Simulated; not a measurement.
## Al started on a K site and Al started on a K site, 8.57 Å apart on the ideal sites in rocksalt KI, 64 atoms, charge 0

All numbers come from an electronic-structure code (PAW, plane waves, no spin–orbit coupling) at the single k point (¼, ¼, ¼) without its symmetry partners. The atoms were relaxed with PBEsol in a fixed cell; other functionals are single points on those atoms unless said otherwise. The valence top and gap of the host come from its small cell on a dense mesh, with the band extrema sought between the mesh points, lined up by the mean potential, PBEsol gap 3.88 eV, HSE06 gap 5.04 eV, r²SCAN gap 4.68 eV.

Cell: a = 14.000 Å, b = 14.000 Å, c = 14.000 Å, α = 90.00°, β = 90.00°, γ = 90.00°.

Nearest atoms after relaxation, from the placed atom (for vacancies from the middle of the vacant sites): I at 3.38 Å, I at 3.38 Å, I at 3.38 Å, I at 3.39 Å, I at 3.39 Å, I at 3.39 Å.

Chemical potentials μ are those of reference phases of the elements at zero temperature by the same functional (the usual solids, diamond for C, grey Sn, and the molecules H2, N2, O2, F2, Cl2, Br2 and S8).

```
functional  E(defect) − E(host) − Σ nμ + q·E_VBM (eV)  monopole (eV)  alignment (eV)  formation energy at E_F = VBM (eV)  moment (μB)              wall time, shared host
    PBEsol                                       6.56           0.00            0.00                                6.56  0 (no spin)  9.7 s on NVIDIA GB300 (relaxation)
```

Estimate the formation energy and moment that HSE06 gives on these atoms.

6.75 eV at E_F = VBM, moment 0 (no spin). r²SCAN gives 7.52 eV.

HSE06 one-electron levels near the gap (the ten most localised at most), from the host's valence top:

```csv
level (eV),spin,filling,atoms sharing it,element of the atom with most weight
-0.27,both,2.00,29.0,spread
-0.26,both,2.00,25.3,spread
-0.22,both,2.00,26.0,spread
-0.21,both,2.00,23.4,spread
-0.20,both,2.00,25.3,spread
-0.20,both,2.00,28.5,spread
-0.20,both,2.00,30.8,spread
1.42,both,2.00,6.3,Al
1.42,both,2.00,6.3,Al
5.34,both,0.00,24.1,spread
```

r²SCAN one-electron levels near the gap (the ten most localised at most), from the host's valence top:

| level (eV) | spin | filling | atoms sharing it | element of the atom with most weight |
| --- | --- | --- | --- | --- |
| -0.26 | both | 2.00 | 26.3 | spread |
| -0.26 | both | 2.00 | 29.4 | spread |
| -0.21 | both | 2.00 | 23.8 | spread |
| -0.21 | both | 2.00 | 26.0 | spread |
| -0.20 | both | 2.00 | 22.1 | spread |
| -0.19 | both | 2.00 | 30.7 | spread |
| -0.19 | both | 2.00 | 31.3 | spread |
| 1.38 | both | 2.00 | 6.0 | Al |
| 1.39 | both | 2.00 | 6.0 | Al |
| 4.88 | both | 0.00 | 13.6 | Al |

All elements are taken at their own reference at once; growth conditions shift these energies, within the limits that competing phases set.

One k point and a cell of this size can leave errors of several tenths of an eV in such numbers.
